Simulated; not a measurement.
C started midway between two neighbours in cubic perovskite KTaO3, 41 atoms, charge −1

All numbers come from an electronic-structure code (PAW, plane waves, no spin–orbit coupling) at the single k point (¼, ¼, ¼) without its symmetry partners. The atoms were relaxed with PBEsol in a fixed cell; other functionals are single points on those atoms unless said otherwise. The valence top and gap of the host come from its small cell on a dense mesh, with the band extrema sought between the mesh points, lined up by the mean potential, PBEsol gap 2.13 eV, HSE06 gap 3.59 eV. The charge correction uses an assumed dielectric constant of 200.

Cell: a = 7.971 Å, b = 7.971 Å, c = 7.971 Å, α = 90.00°, β = 90.00°, γ = 90.00°.

Nearest atoms after relaxation, from the placed atom (for vacancies from the middle of the vacant sites): O at 1.34 Å, Ta at 2.10 Å, Ta at 2.11 Å, K at 2.56 Å, K at 2.58 Å, O at 2.61 Å, O at 2.63 Å, O at 2.86 Å.

Chemical potentials μ are those of reference phases of the elements at zero temperature by the same functional (the usual solids, diamond for C, grey Sn, and the molecules H2, N2, O2, F2, Cl2, Br2 and S8).

```tsv
functional	E(defect) − E(host) − Σ nμ + q·E_VBM (eV)	monopole (eV)	alignment (eV)	formation energy at E_F = VBM (eV)	moment (μB)	wall time, shared host
PBEsol	8.15	0.01	-0.03	8.13	1.0	24 s on NVIDIA H100 (relaxation)
```

(1) Estimate the formation energy and moment that HSE06 gives on these atoms.

(2) How does the monopole term follow by hand for this cubic cell?

HSE06 one-electron levels near the gap (the ten most localised at most), from the host's valence top, not corrected for the charge's images:

```csv
level (eV),spin,filling,atoms sharing it,element of the atom with most weight
-0.19,up,1.00,10.9,O
-0.09,up,1.00,10.5,O
-0.08,down,1.00,10.3,O
-0.08,up,1.00,10.5,O
-0.06,down,1.00,10.8,O
0.30,up,1.00,7.3,O
0.35,down,1.00,7.2,O
1.66,up,1.00,6.7,C
1.83,down,1.00,6.6,C
2.87,up,1.00,4.0,C
```

The charge may sit partly in a band of the host, at the cell's one k point and not at the band edge; then the formation energy is too high and the charge correction doesn't apply as it stands.

All elements are taken at their own reference at once; growth conditions shift these energies, within the limits that competing phases set.

The ideal cubic host may itself distort, and that gain is in these energies.

One k point and a cell of this size can leave errors of several tenths of an eV in such numbers.

Answers

(1) 9.53 eV at E_F = VBM (9.54 eV before the monopole term 0.01 eV and the alignment -0.02 eV), moment 1.0 μB.

(2) q²·α·e²/(4πε₀)/(2εL) with the Madelung constant α = 2.837 and e²/4πε₀ = 14.40 eV·Å: 1 × 2.837 × 14.40 / (2 × 200 × 7.971) = 0.01 eV.
